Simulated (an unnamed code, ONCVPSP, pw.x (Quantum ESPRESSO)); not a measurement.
# From atom to crystal: ONCV potential for gallium (Ga)

| Item | Value |
| --- | --- |
| Element | Ga (Z = 31) |
| Generator | ONCVPSP 4.0.1.1 (patched build) |
| Type | optimised norm-conserving Vanderbilt (ONCV) |
| Functional | LDA (Perdew-Wang 92) |
| Relativity | scalar-relativistic |
| Frozen core | [Ar] 3d10 |
| Valence charge | 3 |
| Reference configuration | 4s2 4p1 |
| Partial waves | 4s: rc 1.90 bohr, ncon 3, nbas 6, qcut 3.1 1/bohr, 1 projector; 4p: rc 2.65 bohr, ncon 3, nbas 6, qcut 2.7 1/bohr, 3 projectors, debl 1 Ha; d scattering state at 0.09 Ha: rc 2.35 bohr, ncon 3, nbas 7, qcut 4 1/bohr, 3 projectors, debl 3.2 Ha |
| Local potential | polynomial inside 1.50 bohr (lpopt 3, dvloc0 1 Ha) |
| Core correction | Teter function, fcfact 3.25, rcfact 1.7 |

Crystal test: diamond Ga in pw.x 7.5, no spin, 8³ k-points, Fermi–Dirac smearing 0.01 Ry, cutoffs 65/260 Ry. The reference is all-electron LAPW (unnamed code) with the same functional, mesh and smearing; V0 and B0 come from Birch–Murnaghan fits to the pressures at five volumes. Errors are pseudo minus all-electron; Δ is the rms difference of the E(V) curves that follow from these fits, minima aligned, over ±6 % about the mean V0. Mesh and smearing are coarse, so the numbers serve the comparison and aren't converged zero-temperature values; the lattice is a test structure that the element need not adopt.

All-electron: a0 = 5.683 Å (V0 = 22.94 Å³/atom), B0 = 48.4 GPa.

Task: How far does the potential miss the all-electron equation of state?

Result: mean pressure error (GPa): +1.68; a0 (Å): 5.754; a0 error (%): +1.26; B0 error (%): -14.9; Δ (meV/atom): 8.5. The largest radius (2.65 bohr) exceeds half the bond length (2.32 bohr), so the spheres overlap, which is one possible source of error among others. This is a poor potential for the solid.

```json
{"V (Å³/atom)": "21.773", "P all-electron (GPa)": "2.85", "P pseudo (GPa)": "4.52"}
{"V (Å³/atom)": "22.346", "P all-electron (GPa)": "1.35", "P pseudo (GPa)": "3.03"}
{"V (Å³/atom)": "22.919", "P all-electron (GPa)": "0.04", "P pseudo (GPa)": "1.73"}
{"V (Å³/atom)": "23.492", "P all-electron (GPa)": "-1.09", "P pseudo (GPa)": "0.59"}
{"V (Å³/atom)": "24.065", "P all-electron (GPa)": "-2.07", "P pseudo (GPa)": "-0.41"}
```

Task: At the middle volume, how do free energy and pressure move when the wave cutoff is lowered (ecutrho kept at four times it)?

Result:

```
cutoff (Ry)  shift of F (meV/atom)  shift of P (GPa)
         29                  +36.3             +0.08
         39                  +25.6             -0.34
         52                   +4.6             -0.10
```

Input at the middle volume:

```
&control
  calculation='scf', prefix='x', pseudo_dir='./', outdir='./tmp', tstress=.true., disk_io='none'
/
&system
  ibrav=0, nat=2, ntyp=1, ecutwfc=65, ecutrho=260, nbnd=10,
  occupations='smearing', smearing='fd', degauss=0.01
/
&electrons
  conv_thr=1e-09, mixing_beta=0.4, electron_maxstep=70
/
ATOMIC_SPECIES
Ga 1.0 Ga.UPF
CELL_PARAMETERS angstrom
  0.00000000 2.84052460 2.84052460
  2.84052460 0.00000000 2.84052460
  2.84052460 2.84052460 0.00000000
ATOMIC_POSITIONS crystal
Ga 0.0000 0.0000 0.0000
Ga 0.2500 0.2500 0.2500
K_POINTS automatic
8 8 8 0 0 0
```

```bash
pw.x < Ga.scf.in > Ga.scf.out
```

Lines of the output:

```
Message from routine setup:
     using ibrav=0 with symmetry is DISCOURAGED, use correct ibrav instead
     lattice parameter (alat)  =       7.5912  a.u.
     unit-cell volume          =     309.3302 (a.u.)^3
     number of electrons       =         6.00
     number of Kohn-Sham states=           10
     kinetic-energy cutoff     =      65.0000  Ry
     charge density cutoff     =     260.0000  Ry
     scf convergence threshold =      1.0E-09
     Exchange-correlation= SLA  PW   NOGX NOGC
     number of k points=    29  Fermi-Dirac smearing, width (Ry)=  0.0100
     iteration #  1     ecut=    65.00 Ry     beta= 0.40
     total energy              =     -11.95781388 Ry
     estimated scf accuracy    <       0.00504003 Ry
     iteration #  2     ecut=    65.00 Ry     beta= 0.40
     total energy              =     -11.95730809 Ry
     estimated scf accuracy    <       0.00173567 Ry
     iteration #  3     ecut=    65.00 Ry     beta= 0.40
     total energy              =     -11.95734134 Ry
     estimated scf accuracy    <       0.00000226 Ry
     iteration #  4     ecut=    65.00 Ry     beta= 0.40
     total energy              =     -11.95734348 Ry
     estimated scf accuracy    <       0.00000070 Ry
     iteration #  5     ecut=    65.00 Ry     beta= 0.40
     total energy              =     -11.95734350 Ry
     estimated scf accuracy    <       0.00000007 Ry
     iteration #  6     ecut=    65.00 Ry     beta= 0.40
     the Fermi energy is     3.4025 ev
!    total energy              =     -11.95734350 Ry
     estimated scf accuracy    <          2.3E-10 Ry
     smearing contrib. (-TS)   =      -0.00535284 Ry
     The total energy is F=E-TS. E is the sum of the following terms:
     one-electron contribution =       3.61431656 Ry
     hartree contribution      =       0.43312485 Ry
     xc contribution           =      -6.96760151 Ry
     ewald contribution        =      -9.03183056 Ry
     convergence has been achieved in   6 iterations
          total   stress  (Ry/bohr**3)                   (kbar)     P=       17.28
     Message from routine punch:
     Nothing written, as per user request (disk_io='none')
```

The run at the middle volume (29 k-points, 6 iterations) took about 19 s on one core of a shared host (Neoverse-N1, 64 threads, 124 GiB, load 62).
